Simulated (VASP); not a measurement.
Crystal: Be3C.

```
Be C
1.0
    -1.55679    1.55679    3.41241
     1.55679   -1.55679    3.41241
     1.55679    1.55679   -3.41241
Be C
3 1
Direct
  0.75000 0.25000 0.50000
  0.25000 0.75000 0.50000
  0.50000 0.50000 0.00000
  0.00000 0.00000 0.00000
```

The cell was built by a generator and needn't be a form met in nature.

- Program: VASP 6.6.1
- Task: relaxation of cell and atoms
- Functional: SCAN
- Potentials or basis: VASP PAW PBE potentials, release 64 (Be, C)
- Cutoff: 600 eV
- k mesh: 12 × 12 × 12
- Occupations: gaussian, width 0.05 eV
- Spin: no spin polarisation

At the start: pressure -19.4 GPa; volume 8.27 Å³/atom.

Task: How do energy, volume and symmetry change on relaxing?

Result: Over 7 steps the energy falls by 89.3 meV/atom and the volume is 6.97 Å³/atom (-15.7 %); space group I4/mmm (No. 139, to 0.05 Å).

The path:
```tsv
step	energy change (eV)	largest force (eV/Å)	pressure (GPa)	volume (Å³)
1	0.0000	0.0000	-19.37	33.08
2	-0.3500	0.0000	-3.23	28.52
3	-0.3559	0.0000	-0.22	27.95
4	-0.3559	0.0000	0.32	27.86
5	-0.3572	0.0000	0.36	27.83
6	-0.3572	0.0000	0.37	27.83
7	-0.3573	0.0000	-0.03	27.90
```

Final structure:
```yaml
crystal:
  lattice:
    - [-1.47297, 1.47297, 3.21431]
    - [1.47297, -1.47297, 3.21431]
    - [1.47297, 1.47297, -3.21431]
  atoms:
    - { symbol: Be, position: [0.75000, 0.25000, 0.50000] }
    - { symbol: Be, position: [0.25000, 0.75000, 0.50000] }
    - { symbol: Be, position: [0.50000, 0.50000, 0.00000] }
    - { symbol: C, position: [0.00000, 0.00000, 0.00000] }
```

Caveat: the volume moved by over 15 % at a fixed basis, so the end points are rough; the PAW data sets were made with another functional, which shifts forces and pressure a little.

Run time: the SCAN cell relaxation behind this (4 atoms in its input) took 34 min of wall time on one MPI rank of AMD EPYC 7R43 (Zen 3). The command was `mpirun -np 1 vasp_std > vasp.out`. The host was shared with other jobs, which can slow a run.
